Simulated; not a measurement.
Computed with DFT PBE, scalar-relativistic, plane waves, PAW. All cells share a 420 eV cutoff and Γ-centred k meshes spaced at most about 0.3 Å⁻¹ (about 0.25 or finer for metals, 2π included). Spin is collinear in cells that carry moments; the others ran without spin or lost their moments.

These are static total energies at zero pressure.

Problem. Order these relaxed structures of TiAl₂C₂ by energy, lowest first, with the energy over the lowest of them.
1.
(parallel moments up to 0.6 μB)
```
Al Ti C
1.0
    -1.94857    1.94857    3.86888
     1.94857   -1.94857    3.86888
     1.94857    1.94857   -3.86888
Al Ti C
2 1 2
Direct
  0.33334 0.33334 0.00000
  0.66666 0.66666 0.00000
  0.00000 0.00000 0.00000
  0.75000 0.25000 0.50000
  0.25000 0.75000 0.50000
```

2.
(no moments)
```
Ti Al C
1.0
     3.34940    0.00000    0.00000
    -1.67470    2.90067    0.00000
     0.00000    0.00000    6.56618
Ti Al C
1 2 2
Direct
  0.66667 0.33333 0.00000
  0.00000 0.00000 0.67936
  0.00000 0.00000 0.32064
  0.66667 0.33333 0.50000
  0.33333 0.66667 0.00000
```

3.
(no moments)
```
Ti Al C
1.0
     3.36679    0.00000    0.00000
    -1.68340    2.91573    0.00000
     0.00000    0.00000    5.58489
Ti Al C
1 2 2
Direct
  0.00000 0.00000 0.00000
  0.66667 0.33333 0.65653
  0.33333 0.66667 0.34347
  0.66667 0.33333 0.26460
  0.33333 0.66667 0.73540
```

Solution. 3 (0 meV/atom), 2 (624 meV/atom), 1 (735 meV/atom). Forms: cell 3 P-3m1; cell 2 P-6m2; cell 1 I4/mmm. Counting C atoms around Al and Ti (those within 1.25 times the shortest such distance or 1.15 times the sum of covalent radii, 1.27 where that leaves under three; a plus sign parts nearer from farther groups): cell 3 has Ti 6, Al 3+1; cell 2 has Ti 3, Al 3; cell 1 has Ti 8, Al 4. All come from invented guesses.

Another magnetic order may lie lower. Cells relaxed within their symmetry can be saddle points. Some types were kept out of the candidates beforehand, so the set may lack a known form.
